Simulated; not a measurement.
The calculation used DFT PBE, scalar-relativistic, plane waves, PAW. Settings: cutoff 420 eV, Γ-centred meshes spaced at most about 0.3 Å⁻¹, and about 0.25 Å⁻¹ or finer for metals (2π included), Gaussian smearing. No spin polarisation.

Temperature and zero-point effects are left out.

Question: Order these relaxed structures of B3N2Cl by energy, lowest first, with the energy over the lowest of them.
1.

```cif
data_structure
_symmetry_space_group_name_H-M 'P4mm'
_symmetry_Int_Tables_number 99
_cell_length_a 3.4936
_cell_length_b 3.4936
_cell_length_c 5.5410
_cell_angle_alpha 90.000
_cell_angle_beta 90.000
_cell_angle_gamma 90.000
_cell_volume 67.63
loop_
_atom_site_label
_atom_site_type_symbol
_atom_site_symmetry_multiplicity
_atom_site_Wyckoff_symbol
_atom_site_fract_x
_atom_site_fract_y
_atom_site_fract_z
_atom_site_occupancy
B1 B 2 c 0.00000 0.50000 0.86266 1
B2 B 1 a 0.00000 0.00000 0.61863 1
N1 N 2 c 0.00000 0.50000 0.61716 1
Cl1 Cl 1 b 0.50000 0.50000 0.04730 1
```

2.

```cif
data_structure
_symmetry_space_group_name_H-M 'P-4m2'
_symmetry_Int_Tables_number 115
_cell_length_a 2.6325
_cell_length_b 2.6325
_cell_length_c 6.8725
_cell_angle_alpha 90.000
_cell_angle_beta 90.000
_cell_angle_gamma 90.000
_cell_volume 47.63
loop_
_atom_site_label
_atom_site_type_symbol
_atom_site_symmetry_multiplicity
_atom_site_Wyckoff_symbol
_atom_site_fract_x
_atom_site_fract_y
_atom_site_fract_z
_atom_site_occupancy
B1 B 2 e 0.00000 0.00000 0.25402 1
B2 B 1 b 0.50000 0.50000 0.00000 1
N1 N 2 g 0.50000 0.00000 0.13200 1
Cl1 Cl 1 c 0.50000 0.50000 0.50000 1
```

Answer: 2 (0 meV/atom), 1 (933 meV/atom). Forms: cell 2 P-4m2; cell 1 P4mm. Counting B or N atoms around Cl (for each partner element, those within 1.25 times its shortest distance or 1.15 times the sum of covalent radii, where it is the nearest in units of that sum or under 1.3; the shortest distance is added where it exceeds 1.18 times the sum of covalent radii): cell 2 has Cl 8 from 2.5 Å; cell 1 has Cl 4. Both come from invented guesses. Even the lowest of the cells shown lies +0.23 eV/atom against the elements.

No dispersion correction is applied, so the spacing and binding between layers, chains or molecules are poorly described (P4mm), and this can change margins and order among such cells. Cells relaxed within their symmetry can be saddle points. Some structure types and database cells were kept out of the candidates from the start, so a known form may be missing.
